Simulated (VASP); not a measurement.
A run of VASP 6.6.1 is set up as follows.

Contents of INCAR:

```
PREC = Accurate
ENCUT = 520
EDIFF = 1E-6
ISMEAR = 0
SIGMA = 0.05
LREAL = Auto
LASPH = T
NELM = 100
ALGO = Fast
ISIF = 2
LWAVE = F
LCHARG = F
GGA = PS
NBANDS = 86
```

KPOINTS

```
regular mesh
0
Gamma
  8 8 1
```

File POSCAR:

```
Co5Si22
1.0
    3.8402969286      0.0000000000      0.0000000000
   -1.9201484643      3.3257946983      0.0000000000
    0.0000000000      0.0000000000     34.2375095188
Si Co
22 5
Direct
    0.3333333333      0.6666666667     -0.0052142244
    0.6666666667      0.3333333333      0.0174718467
    0.6666666667      0.3333333333      0.0861760409
    0.0000000000      0.0000000000      0.1090656151
    0.0000000000      0.0000000000      0.1777761732
    0.3333333333      0.6666666667      0.2006711491
    0.3333333333      0.6666666667      0.2693738873
    0.6666666667      0.3333333333      0.2922688633
    0.6666666667      0.3333333333      0.3609794214
    0.0000000000      0.0000000000      0.3838689956
    0.0000000000      0.0000000000      0.4525731897
    0.3333333333      0.6666666667      0.4752592609
    0.3333333333      0.6666666667      0.5441728664
    0.0000000000      0.0000000000      0.5795906936
    0.6666666667      0.3333333333      0.6272531583
    0.3333333333      0.6666666667      0.6682244212
    0.0000000000      0.0000000000      0.7141379098
    0.6666666667      0.3333333333      0.7559071267
    0.3333333333      0.6666666667      0.8018206153
    0.0000000000      0.0000000000      0.8427918782
    0.6666666667      0.3333333333      0.8904543428
    0.3333333333      0.6666666667      0.9258721701
    0.6666666667      0.3333333333      0.5615094122
    0.0000000000      0.0000000000      0.6464117064
    0.3333333333      0.6666666667      0.7350225182
    0.6666666667      0.3333333333      0.8236333300
    0.0000000000      0.0000000000      0.9085356242
```

Potentials or basis: VASP PAW PBE potentials, release 64 (Si, Co).

The run is started by

```bash
$ cat potpaw_PBE.64/Si/POTCAR potpaw_PBE.64/Co/POTCAR > POTCAR
$ mpirun -np 1 vasp_std > vasp.out
```

Q: What does it give for the band gap on the k mesh?

A: None (metal or under the smearing width).

Q: What does it give for the pressure?

A: -0.8 GPa.

Stress tensor (GPa, compression positive):
```
-1.29  0.00  0.00
 0.00 -1.29  0.00
 0.00  0.00  0.13
```

Caveat: the PAW data sets were made with another functional, which shifts forces and pressure a little. Spin polarisation is off, so any magnetic state and its effect on volume and gap are missing.

Cost: the PBEsol single point behind this (27 atoms in its input) took 9.5 min of wall time on one MPI rank of Intel Xeon 6975P-C (Granite Rapids). The host was shared with other jobs.
